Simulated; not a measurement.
ZnCd3Se3S: a first pass over candidate cells

Level of theory: DFT PBE, scalar-relativistic, plane waves, PAW. The screen uses 420 eV, coarse Γ-centred meshes (up to 0.6 Å⁻¹ on the start cell), Gaussian smearing of 0.15 eV, tolerances of 0.08 eV/Å and 0.8 GPa and 16 steps at most, with the symmetry of each start kept. No spin polarisation. Energies are free energies per atom, good to about 0.1 eV/atom between metallic cells, end volumes are rough, and groups of ends are read at 0.1 Å.

The candidates are structure types from databases with the species swapped, cells proposed by chemical analogy and random cells on Wyckoff sites, with guessed sizes.

```tsv
#	made from	sites	V start (Å³/atom)
1	proposed by analogy (P3m1)	Zn 1a; Cd 1b, 1a, 1b; Se 1a, 1a, 1b; S 1b	26.0
2	random sites (P6/mmm)	Zn 1a; Cd 3g; Se 3f; S 1b	26.0
3	random sites (P-4m2)	Zn 1d; Cd 2g, 1b; Se 2g, 1a; S 1c	24.1
4	random sites (C2/m)	Zn 2a; Cd 4i, 2b; Se 4f, 2c; S 2d	24.2
5	random sites (P-6m2)	Zn 1e; Cd 1c, 2h; Se 1b, 1f, 1a; S 1d	23.4
6	random sites (I4mm)	Zn 2a; Cd 2a, 4b; Se 2a, 4b; S 2a	29.7
7	random sites (P4/mmm)	Zn 1a; Cd 1b, 2e; Se 2g, 1d; S 1c	25.1
8	random sites (P4mm)	Zn 1a; Cd 2c, 1a; Se 2c, 1a; S 1a	26.7
9	proposed by analogy (Pmm2)	Zn 1a; Cd 1a, 1d, 1d; Se 1c, 1b, 1c; S 1b	25.6
10	random sites (P-6m2)	Zn 1e; Cd 1a, 1c, 1b; Se 2h, 1d; S 1f	24.5
11	random sites (R-3m)	Zn 3b; Cd 9d; Se 9e; S 3a	24.7
12	Li3CuOF3 cell (P4/mmm)	Zn 1a; Cd 2g, 1d; Se 2h, 1b; S 1c	19.7
13	random sites (P4mm)	Zn 1b; Cd 1b, 2c; Se 2c, 1a; S 1a	26.4
14	random sites (P6/mmm)	Zn 1a; Cd 3f; Se 3g; S 1b	27.3
15	random sites (R-3m)	Zn 3a; Cd 9e; Se 9d; S 3b	27.2
16	LiNi3O3F cell (P4/mmm)	Zn 1b; Cd 2h, 1a; Se 2g, 1c; S 1d	22.7
17	random sites (Pm-3m)	Zn 1a; Cd 3c; Se 3d; S 1b	23.4
18	random sites (P4mm)	Zn 1a; Cd 2c, 1b; Se 1b, 2c; S 1b	25.3
19	TaCu3Se3S cell (R3m)	Zn 3a; Cd 9b; Se 9b; S 3a	27.1
20	random sites (P6/mmm)	Zn 1b; Cd 3g; Se 3f; S 1a	26.3
21	proposed by analogy (Pm-3m)	Zn 1a; Cd 3c; Se 3d; S 1b	21.4
22	random sites (P4/mmm)	Zn 1d; Cd 1b, 2h; Se 2e, 1c; S 1a	26.3
23	proposed by analogy (P3m1)	Zn 1a; Cd 1c, 1b, 1b; Se 1c, 1a, 1b; S 1b	26.0
24	proposed by analogy (R3m)	Zn 3a; Cd 9b; Se 9b; S 3a	25.7
25	random sites (P-6m2)	Zn 1a; Cd 3j; Se 3k; S 1f	28.3
26	random sites (P-6m2)	Zn 1e; Cd 2h, 1d; Se 3j; S 1b	29.3
27	Li3CuOF3 cell (P4/mmm)	Zn 1c; Cd 2h, 1b; Se 2g, 1d; S 1a	19.7
28	random sites (Cmmm)	Zn 2b; Cd 4i, 2c; Se 4j, 2d; S 2a	24.6
29	random sites (Pm-3m)	Zn 1a; Cd 3d; Se 3c; S 1b	25.0
30	random sites (P-6m2)	Zn 1b; Cd 3j; Se 2g, 1e; S 1c	26.7
```

Question: Which candidates end lowest after the short relaxation, and how do the others rank?

Answer: The lowest end has space group R3m (No. 160) and 27.3 Å³/atom; only candidate 24 reaches it. The lowest start before relaxing, candidate 24, is that one. 4 other ends lie within 0.1 eV/atom of it, so the top isn't resolved yet.

```tsv
#	E start (eV/atom)	E end (eV/atom)	end group	V end (Å³/atom)	finished	same end as
24	0.06	0.00	R3m	27.3	yes	-
9	0.08	0.01	Pmm2	27.2	yes	-
1	0.11	0.05	P3m1	27.5	yes	-
23	0.11	0.05	P3m1	27.5	yes	-
19	0.14	0.10	R3m	31.5	yes	-
6	1.86	0.17	I4mm	21.9	yes	-
21	0.20	0.19	Pm-3m	22.1	yes	-
17	0.20	0.19	Pm-3m	22.2	yes	21
16	0.27	0.21	P4/mmm	22.3	yes	-
2	0.61	0.46	P6/mmm	21.1	yes	-
13	0.89	0.46	P4mm	21.6	yes	-
27	0.71	0.47	P4/mmm	28.7	yes	-
12	0.71	0.47	P4/mmm	26.3	yes	27
29	0.51	0.48	Pm-3m	23.0	yes	-
3	1.21	0.65	P-4m2	26.1	yes	-
28	1.16	0.66	Cmmm	29.2	yes	-
30	14.64	0.68	P-6m2	53.3	yes	-
11	0.91	0.69	R-3m	20.6	yes	-
15	0.99	0.69	R-3m	20.8	yes	11
25	1.35	0.74	P-6m2	24.9	yes	-
14	1.01	0.81	P6/mmm	22.0	yes	-
20	1.46	0.81	P6/mmm	22.0	yes	14
18	1.37	0.88	P4mm	31.6	yes	-
8	1.84	0.90	P4mm	33.0	yes	-
5	1.43	0.92	P-6m2	29.1	yes	-
4	2.73	0.93	C2/m	36.2	yes	-
10	1.47	0.93	P-6m2	28.0	yes	-
22	2.56	1.00	P4/mmm	35.9	yes	-
7	2.56	1.10	P4/mmm	37.4	yes	-
26	2.07	1.19	P-6m2	39.4	yes	-
```

Energies count from the lowest end; groups are read at 0.1 Å. Ends are matched loosely, so a merged end can be a slightly distorted copy, and ends listed apart can be strained forms of one structure. Some candidate types were left out of the draw beforehand, so a known form may be missing.

Cost: 30 of the runs behind this (PBE cell relaxation; inputs of 8 atoms) took 16 s to 3 min of wall time each (median 51 s), on one thread of Intel Xeon Platinum 8259CL (Skylake/Cascade Lake). Launch command: `dft run input.yaml --threads 1 --pin off --max-ram 2560MiB --backend cpu --events-out ev --progress --plain --runs-dir out`. The hosts were shared, and the program was a development build.
